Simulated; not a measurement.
**SrTe in the antiNiAs structure**

The computed numbers are results of PBE, scalar-relativistic (no spin polarisation) in a plane-wave PAW code at 420 eV, Γ-centred 8×8×6 mesh, 0.05 eV Gaussian smearing; PAW files: the program's generated set soft_2.

```yaml
crystal:
  lattice:
    - [4.61790, 0.00000, 0.00000]
    - [-2.30895, 3.99922, 0.00000]
    - [0.00000, 0.00000, 8.27626]
  atoms:
    - { symbol: Sr, position: [0.33333, 0.66667, 0.25000] }
    - { symbol: Sr, position: [0.66667, 0.33333, 0.75000] }
    - { symbol: Te, position: [0.00000, 0.00000, 0.00000] }
    - { symbol: Te, position: [0.00000, 0.00000, 0.50000] }
```

This is a trial structure: the heavier alkaline earths' oxides and chalcogenides take the rock-salt structure.

The run above is the reference. The same cell was run again with other input settings; several of them aren't fit for production, so the rows show the settings' effect and aren't properties of the material.

| keys changed | outcome | ΔE (meV/atom) | P (GPa) | gap on the mesh (eV) | cell moment (μB) | largest force component (eV/Å) | SCF iterations | rough core-seconds | new warnings |
| --- | --- | --- | --- | --- | --- | --- | --- | --- | --- |
| none (reference) | converged | 0.0 | 0.0 | 1.45 | – | 0.000 | – | – | – |
| hamiltonian.xc: "pbe" → "lda" | converged | – | -2.8 | 1.34 | – | 0.000 | 7 | 8 | – |
| scf.eigensolver.kind: "davidson"; basis.precision: "f64"; accuracy: "high" | converged | 0.0 | 0.0 | 1.45 | – | 0.000 | 9 | 13 | – |
| scf.mixing.algorithm: "msr1"; scf.mixing.beta: 0.3; scf.mixing.ndim: 16 | converged | 0.0 | 0.0 | 1.45 | – | 0.000 | 8 | 9 | – |

These changes also left energy (to 0.1 meV/atom), pressure, gap, moment and forces as in the reference: scf.convergence.dr2_threshold: 1e-05; scf.eigensolver.kind: "davidson"; basis.precision: "f64" | scf.occupations.width: 0.05 → null; scf.occupations.method: "gaussian" → "tetrahedron_uncorrected" | basis.ecutrho_ratio: 4 → 12.

ΔE is the energy with the smearing extrapolated to zero. It is left out where the change alters the Hamiltonian or the spin treatment. The varied runs start from atomic densities (corrected by the program's trained start where that serves), with the default search for lower states unless a row changes it.

What happens with these changes: hamiltonian.dispersion: "d3bj"?

outcome converged, P (GPa) -1.4, gap on the mesh (eV) 1.45, largest force component (eV/Å) 0.000, SCF iterations 7, rough core-seconds 8.

What happens with these changes: basis.ecutwfc: 420 → "36.7 Ry"?

outcome converged, ΔE (meV/atom) -0.4, P (GPa) 0.0, gap on the mesh (eV) 1.45, largest force component (eV/Å) 0.000, SCF iterations 7, rough core-seconds 9.

The pair part of a dispersion correction pulls inward (a three-body part mostly pushes out), and in metals and ionic crystals with large ions it often overbinds.

1 further run (cut off, refused for memory, with changed atoms or starts, or in doubt) is left out.

Of the reference: Kohn–Sham gaps of semilocal functionals lie under measured ones, often by a third or more. Scalar-relativistic only: spin–orbit splittings of the heavy atoms' levels are missing.

Hardware for the timed runs behind this: 2 threads of Arm Neoverse V2. The hosts were shared, and the program was a development build.
